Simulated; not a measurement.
input.yaml:

```yaml
crystal:
  lattice:
    - [2.292057933, 1.3233202646, 7.9854348295]
    - [-4.5841158661, 2.6466405292, 15.9708696589]
    - [0.0, -2.6466405293, 7.9854348294]
  atoms:
    - { symbol: Tl, position: [0.5124765923, 0.2337129977, 0.4942496212] }
    - { symbol: Bi, position: [-0.0018391389, 0.0112209345, -0.0115174795] }
    - { symbol: Te, position: [0.2523561794, 0.1293743787, 0.2514338803] }
    - { symbol: Te, position: [0.7329703005, 0.3768996534, 0.7317300496] }
    - { symbol: Tl, position: [0.4765271037, 0.7581134806, 0.4973842456] }
    - { symbol: Bi, position: [0.0038670535, 0.5116939663, -0.0303747944] }
    - { symbol: Te, position: [0.2749282533, 0.6348665425, 0.2509873692] }
    - { symbol: Te, position: [0.7195251939, 0.8872867185, 0.7267293332] }
basis:
  ecutwfc: 420
  ecutrho_ratio: 4
kpoints:
  mp_grid: { grid: [6, 3, 6] }
hamiltonian:
  xc: pbe
scf:
  occupations: { method: gaussian, width: 0.05 }
output:
  forces: true
  stress: true
  eigenvalues: true
relax:
  f_tol: 0.02
  max_steps: 80
  cell: { stress_tol: 0.2 }
```

Launched as:
```sh
dft run input.yaml --threads 2 --pin off --max-ram 2662MiB --backend cpu --events-out ev --progress --plain --runs-dir out
```

The compound is reported in the structure type of the start.

The output:

```
Pseudopotentials: kind: paw
Pseudopotential: Tl, paw, valence charge 13, recommended cutoff 420 eV (normal), Tl.paw
Pseudopotential: Bi, paw, valence charge 15, recommended cutoff 420 eV (normal), Bi.paw
Pseudopotential: Te, paw, valence charge 16, recommended cutoff 420 eV (normal), Te.paw
Crystal: 8 atoms, lattice volume = 290.650 Å³
Basis set: ecut = 420 eV, 5669 PW (Γ), FFT grids on a1−a3, −a1+a2−a3, a3, exchange–correlation on 64×108×120 points (8 copies of the dense FFT grid, shifted against one another)
Bands: 72, of which v1, the nominal top of the filled ones, is band 60 counted from 1 (59 counted from 0)
Symmetry: 1 space group operations
Space group: P1 (ITA 1), of the structure as read, at distance tolerance 6.6e-5 Å
k-points: 56 of 108 (time reversal used)
Initial density: superposition of atomic densities (neutral atoms: chi_scale 0, normalization atom), corrected by the library's trained network
Initial wavefunctions: pseudopotential atomic-orbital guess
Functional: x = pbe(κ = 0.804, μ = 0.21951), c = pbe(β = 0.06672)
```

```
SCF iter   1: F=—  HF=-75603.552397 eV  |F-HF|=—  |Δ(HF+E_count)|=         —  Δρ=8.52e-4  dr2=3.81e-3  ethr=1.77e-3  ⟨swp⟩=6.7  Hψ=16016  notcnv=0  defer=32
SCF iter   2: F=—  HF=-75603.547896 eV  |F-HF|=—  |Δ(HF+E_count)|=   4.50e-3  Δρ=4.46e-4  dr2=7.21e-4  ethr=3.18e-6  ⟨swp⟩=3.0  Hψ=8332  notcnv=0  defer=122
SCF iter   3: F=—  HF=-75603.548207 eV  |F-HF|=—  |Δ(HF+E_count)|=   3.11e-4  Δρ=1.71e-4  dr2=9.87e-5  ethr=6.01e-7  ⟨swp⟩=2.0  Hψ=6751  notcnv=0  defer=122
SCF iter   4: F=—  HF=-75603.548384 eV  |F-HF|=—  |Δ(HF+E_count)|=   1.77e-4  Δρ=7.38e-5  dr2=1.99e-5  ethr=8.22e-8  ⟨swp⟩=2.0  Hψ=4998  notcnv=0  defer=122
SCF iter   5: F=—  HF=-75603.548407 eV  |F-HF|=—  |Δ(HF+E_count)|=   2.31e-5  Δρ=2.12e-5  dr2=5.03e-6  ethr=1.66e-8  ⟨swp⟩=2.0  Hψ=5352  notcnv=0  defer=122
SCF iter   6: F=—  HF=-75603.548408 eV  |F-HF|=—  |Δ(HF+E_count)|=   1.06e-6  Δρ=8.89e-6  dr2=4.79e-7  ethr=4.19e-9  ⟨swp⟩=2.0  Hψ=4456  notcnv=0  defer=122
SCF iter   7: F=-75603.548409 eV  HF=-75603.548409 eV  |F-HF|=1.44e-8  |Δ(HF+E_count)|=   4.38e-7  Δρ=3.18e-6  dr2=8.59e-8  ethr=8.33e-11  ⟨swp⟩=11.5  Hψ=21399  notcnv=0
SCF 1 converged in 7 iterations: F = -75603.548409 eV  dr2 = 8.59e-8
relax step   1: F+E_penalty+E_count = -75603.54840870 eV  Δ(F+E_penalty+E_count) = +0.000e0 eV  max|allowed force component| = 7.155e-1 eV/Å  Δτ_max = 0.0000 Å  P = +0.477 GPa  Ω = 290.650 Å³  (7 SCF iters, dr2 threshold 1.00e-7 eV, accepted)
SCF iter   1: F=—  HF=-75603.725269 eV  |F-HF|=—  |Δ(HF+E_count)|=         —  Δρ=4.31e-3  dr2=2.39e-1  ethr=1.99e-4  ⟨swp⟩=2.7  Hψ=19346  notcnv=0
...
SCF 2 converged in 7 iterations: F = -75603.678362 eV  dr2 = 5.79e-7
SCF 3 converged in 7 iterations: F = -75603.745000 eV  dr2 = 2.43e-7
...
SCF iter   3: F=—  HF=-75603.744812 eV  |F-HF|=—  |Δ(HF+E_count)|=   1.13e-7  Δρ=1.98e-6  dr2=2.00e-8  ethr=5.46e-11  ⟨swp⟩=2.0  Hψ=5685  notcnv=0
SCF iter   4: F=—  HF=-75603.744812 eV  |F-HF|=—  |Δ(HF+E_count)|=   3.87e-8  Δρ=5.15e-7  dr2=1.54e-9  ethr=1.67e-11  ⟨swp⟩=2.0  Hψ=5712  notcnv=0
SCF iter   5: F=-75603.744812 eV  HF=-75603.744812 eV  |F-HF|=1.31e-10  |Δ(HF+E_count)|=   1.67e-9  Δρ=1.79e-7  dr2=3.13e-10  ethr=1.07e-12  ⟨swp⟩=7.1  Hψ=16133  notcnv=0
SCF 4 converged in 5 iterations: F = -75603.744812 eV  dr2 = 3.13e-10
```

```
SCF converged after 5 iterations
Free energy (F): -75603.744812 eV
E sigma→0 (E₀):  -75603.744812 eV
Fermi energy:    7.975987 eV
--- Forces (eV/Å), atoms counted from 1 ---
  atom   1  Tl    -0.00447033     0.00185019     0.00603777
  atom   2  Bi     0.00118534     0.00146270    -0.00103992
  atom   3  Te    -0.00000391    -0.00342253     0.00515267
  atom   4  Te    -0.00021888    -0.00108579    -0.00896082
  atom   5  Tl     0.00254509    -0.00132848     0.00651293
  atom   6  Bi     0.00046085     0.00091398    -0.00047045
  atom   7  Te    -0.00169307     0.00005876    -0.00073310
  atom   8  Te     0.00219496     0.00155127    -0.00648884
--- Stress (GPa, compression-positive) ---
        0.075365      -0.000435      -0.005721
       -0.000435       0.055627      -0.020894
       -0.005721      -0.020894       0.019189
  P = ⅓ Tr σ = 0.0501 GPa (0.501 kbar)
--- Relaxed structure (3 steps of the walk, 3 accepted, 1 SCFs on fresh bases) ---
  F+E_penalty+E_count = -75603.74481239 eV   max|allowed force component| = 8.962e-3 eV/Å   (the final SCF, on the basis selected at the relaxed cell)
  cell:  # Å, volume = 289.6179 Å³
    - [2.29044, 1.32975, 7.97013]
    - [-4.57459, 2.66025, 15.93834]
    - [0.00189, -2.63984, 7.96633]
  atoms:
    - { symbol: Tl, position: [0.49667, 0.25482, 0.48877] }
    - { symbol: Bi, position: [-0.00397, 0.00544, -0.01102] }
    - { symbol: Te, position: [0.25589, 0.13520, 0.24748] }
    - { symbol: Te, position: [0.73729, 0.37590, 0.72993] }
    - { symbol: Tl, position: [0.49571, 0.75545, 0.48856] }
    - { symbol: Bi, position: [-0.00364, 0.50539, -0.01104] }
    - { symbol: Te, position: [0.25609, 0.63504, 0.24785] }
    - { symbol: Te, position: [0.73677, 0.87592, 0.73009] }
```

In short (PBE): final volume 36.20 Å³/atom, energy lowered by 24.6 meV/atom, pressure 0.1 GPa, gap on the mesh 0.46 eV.

Run time: 4.7 min on 2 threads of Arm Neoverse V1, on a shared host, peak memory 1.1 GiB.

Spin–orbit coupling, which matters for such heavy elements, is left out. The k-mesh is coarse, so small energy differences aren't converged.
